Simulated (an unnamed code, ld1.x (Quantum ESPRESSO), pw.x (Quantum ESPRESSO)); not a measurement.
# Ta (Z = 73): does the PAW potential hold in the solid?

tantalum, PAW, made with ld1.x (Quantum ESPRESSO) 7.5 (PBE, scalar-relativistic). Core [Xe] 4f14, reference 5d3 6s1 6p0 (charge +1). Waves: 6s (bound): rcut 2.30, rcutus 2.75 bohr; 6s channel at -0.25 Ry: rcut 2.30, rcutus 2.75 bohr; 6p (bound, empty): rcut 2.80, rcutus 3.65 bohr; 6p channel at 0.2 Ry: rcut 2.80, rcutus 3.65 bohr; 5d (bound): rcut 2.00, rcutus 2.40 bohr; 5d channel at -0.45 Ry: rcut 2.00, rcutus 2.40 bohr. Local part: all-electron potential smoothed inside 2.20 bohr (lloc = -1). Core correction: Bessel-smoothed model core, default radius (core density twice the valence density). Augmentation charge: BG, radius 2.25 bohr.

Atomic tests: cutoffs needed: 18 Ry and 25 Ry (the cutoffs (Ry, on a coarse ladder) from which the occupation-weighted sum of valence levels, in a spherical-Bessel basis at the reference potential, stays within 10 and 1 mRy of its value at 400 Ry); ghost test: ghost state, extra bound levels that the all-electron valence spectrum of the same l lacks: s at -12.6 eV; a true bound ghost makes a file unfit for plane-wave use (spherical-Bessel basis up to 400 Ry, 20 bohr box); configuration tests: 1 of 7 tests not solved or not reliable.

Crystal test: sc Ta in pw.x 7.5, no spin, 12³ k-points, Fermi–Dirac smearing 0.01 Ry, cutoffs 40/320 Ry. The lattice is a test structure that the element need not adopt, and mesh and smearing are coarse.

pw.x input:

```
&control
  calculation='scf', prefix='x', pseudo_dir='./', outdir='./tmp', tstress=.true., disk_io='low'
/
&system
  ibrav=0, nat=1, ntyp=1, ecutwfc=40, ecutrho=320, nbnd=9,
  occupations='smearing', smearing='fd', degauss=0.01
/
&electrons
  conv_thr=1e-09, mixing_beta=0.4, electron_maxstep=70
/
ATOMIC_SPECIES
Ta 1.0 Ta.UPF
CELL_PARAMETERS angstrom
  2.73132247 0.00000000 0.00000000
  0.00000000 2.73132247 0.00000000
  0.00000000 0.00000000 2.73132247
ATOMIC_POSITIONS crystal
Ta 0.0000 0.0000 0.0000
K_POINTS automatic
12 12 12 0 0 0
```

```bash
pw.x < Ta.scf.in > Ta.scf.out
```

How does the run end?

Failed: no self-consistency to 1e-9 Ry within 70 iterations. The largest radius (3.65 bohr) exceeds half the bond length (2.58 bohr), so the spheres overlap, which is one possible source of error among others. Note: ghost state, extra bound levels that the all-electron valence spectrum of the same l lacks: s at -12.6 eV. A true bound ghost makes a file unfit for plane-wave use. Atomic configuration tests: 1 of 7 tests not solved or not reliable. The logarithmic derivative shows an extra or strongly shifted pseudo pole above the reference energy (p near 1.35 Ry). The log shows:

```
     charge density cutoff     =     320.0000  Ry
     scf convergence threshold =      1.0E-09
     Exchange-correlation= SLA  PW   PBX  PBC
     number of k points=    84  Fermi-Dirac smearing, width (Ry)=  0.0100
     iteration #  1     ecut=    40.00 Ry     beta= 0.40
     negative rho (up, down):  5.545E-01 0.000E+00
     total energy              =    -637.55956697 Ry
     estimated scf accuracy    <       1.23919880 Ry
     iteration #  2     ecut=    40.00 Ry     beta= 0.40
     negative rho (up, down):  1.285E+01 0.000E+00
     total energy              =    -625.32647642 Ry
     estimated scf accuracy    <      49.64002119 Ry
     iteration #  3     ecut=    40.00 Ry     beta= 0.40
     negative rho (up, down):  2.653E-02 0.000E+00
     total energy              =    -625.38053656 Ry
     estimated scf accuracy    <      24.17595428 Ry
     iteration #  4     ecut=    40.00 Ry     beta= 0.40
     negative rho (up, down):  1.515E+01 0.000E+00
     total energy              =    -647.06287425 Ry
     estimated scf accuracy    <      48.65148186 Ry
     [... 62 iterations left out ...]
     iteration # 67     ecut=    40.00 Ry     beta= 0.40
     negative rho (up, down):  1.658E+01 0.000E+00
     total energy              =    -635.24424767 Ry
     estimated scf accuracy    <       0.00019616 Ry
     iteration # 68     ecut=    40.00 Ry     beta= 0.40
     negative rho (up, down):  1.647E+01 0.000E+00
     total energy              =    -635.32134530 Ry
     estimated scf accuracy    <       0.00908700 Ry
     iteration # 69     ecut=    40.00 Ry     beta= 0.40
     negative rho (up, down):  1.656E+01 0.000E+00
     total energy              =    -635.30232591 Ry
     estimated scf accuracy    <       0.00239055 Ry
     iteration # 70     ecut=    40.00 Ry     beta= 0.40
     c_bands:  1 eigenvalues not converged
     negative rho (up, down):  1.659E+01 0.000E+00
     total energy              =    -635.28770295 Ry
     estimated scf accuracy    <       0.00009743 Ry
     convergence NOT achieved after  70 iterations: stopping
```
